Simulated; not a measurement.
System: Hf2Ni7, a cell derived from the structure in space group 12 by a strain and random displacements, 9 atoms in the cell.

Computed with PBE, all-electron LAPW, scalar-relativistic with a first-order correction to Dirac's equation for the inner shells, point nucleus in a development build.

k-mesh 3×3×2 Γ-centred; Fermi–Dirac smearing of 0.15 eV; starting moments Ni3 2, Ni4 2, Ni5 2, Ni6 2, Ni7 2, Ni8 2, Ni9 2 μB; no spin–orbit coupling.

```yaml
crystal:
  lattice:
    - [4.45186, 0.04730, -0.07043]
    - [2.18435, -3.99570, -0.08007]
    - [1.75033, -0.04832, -5.82510]
  atoms:
    - { symbol: Hf, position: [0.93878, 0.88893, 0.69651] }
    - { symbol: Hf, position: [0.15375, 0.86904, 0.15550] }
    - { symbol: Ni, position: [0.53805, 0.39924, 0.40877] }
    - { symbol: Ni, position: [0.05991, 0.35947, 0.40749] }
    - { symbol: Ni, position: [0.26518, 0.21215, 0.75446] }
    - { symbol: Ni, position: [0.84182, 0.55709, 0.07019] }
    - { symbol: Ni, position: [0.51039, 0.18978, 0.06646] }
    - { symbol: Ni, position: [0.59606, 0.52568, 0.74117] }
    - { symbol: Ni, position: [0.53887, 0.88103, 0.41891] }
```
Lattice in Å, positions in fractions of it.

Problem. What pressure does the calculation give?

Solution. The pressure is 29.05 GPa, so at these settings the cell is compressed and would expand.

Problem. Which atom feels the largest force? Give all forces.

Solution. Ni8, 1.856 eV/Å.

```
atom  Fx (eV/Å)  Fy (eV/Å)  Fz (eV/Å)  moment (μB)
 Hf1     -0.307      0.809      0.526         0.00
 Hf2     -0.284     -0.225      0.826         0.00
 Ni3     -0.598      1.341      0.281         0.00
 Ni4     -0.567     -1.031     -0.311         0.00
 Ni5     -0.698      0.024     -0.684         0.00
 Ni6     -0.045      0.536      0.717         0.00
 Ni7      0.740     -0.632      0.093         0.00
 Ni8      0.482     -0.821     -1.593         0.00
 Ni9      1.278      0.001      0.145         0.00
```

Problem. What net moment does the cell keep?

Solution. 0.00 μB per cell.

All starting moments vanished in the run, so it ended non-magnetic; a magnetic state may lie lower. The k-mesh is coarse, so these values belong to this mesh and can lie far from the converged ones.
